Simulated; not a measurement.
LuPO₄ — ¹⁷⁵Lu nuclear quadrupole resonance

Cell: a structure deposited in the COD (listed for 1073 K), its atoms then relaxed with PBE in this cell.

Space group I4_1/amd:1 (No. 141); a = 6.8214, c = 5.9893 Å.

| site | Wyckoff | site symmetry | x | y | z |
| --- | --- | --- | --- | --- | --- |
| Lu | 4a | -4m2 | 0.0000 | 0.5000 | 0.2500 |
| P | 4b | -4m2 | 0.0000 | 0.0000 | 0.5000 |
| O | 16h | .m. | 0.0000 | 0.1770 | 0.3372 |

One atom of each set is listed; the run and its k-mesh use a cell of 12 atoms with edges of 5.68, 5.68, 5.68 Å.

Computed with an electronic-structure code: DFT, r2SCAN, plane waves and PAW, scalar-relativistic, 500 eV cutoff, Γ-centred 5×5×5 k-points, Fermi–Dirac smearing 0.02 eV.

¹⁷⁵Lu: I = 7/2, Q = 3490 mb (year-2017 value). Static lattice, zero field.

Q: Predict the zero-field ¹⁷⁵Lu lines of each site.

A: For I = 7/2 and η = 0 the lines are |C_Q|/14 times 1, 2 and 3; η shifts the lowest up most.

| site | atoms | V_zz (10²¹ V/m²) | C_Q (MHz) | η | line frequencies (MHz) |
| --- | --- | --- | --- | --- | --- |
| Lu | 2 | -3.12 | -263 | 0.00 | 18.8, 37.6, 56.4 |

Q: And for 176Lu (I = 7, Q = 4970 mb) on Lu?

A: C_Q scales with Q to -375 MHz, with lines at 3.09, 9.27, 15.4, 21.6, 27.8, 34.0, 40.2 MHz.

An axis of threefold or higher order runs through Lu, so V_zz lies along it and η is zero.

The largest force is 0.5 eV/Å, so the atoms aren't at the calculated equilibrium and relaxing them would move these values. Without spin–orbit coupling the gradients at and beside Lu can be off by some per cent, at some sites by more.

Time and hardware: the run behind this (12 atoms in its input) took 31 s of wall time on one thread of Arm Neoverse V2. Command: `dft run input.yaml --threads 1 --pin off --max-ram 2560MiB --backend cpu --events-out ev --progress --plain --runs-dir out`. The host was shared with other jobs. The program was a development build.
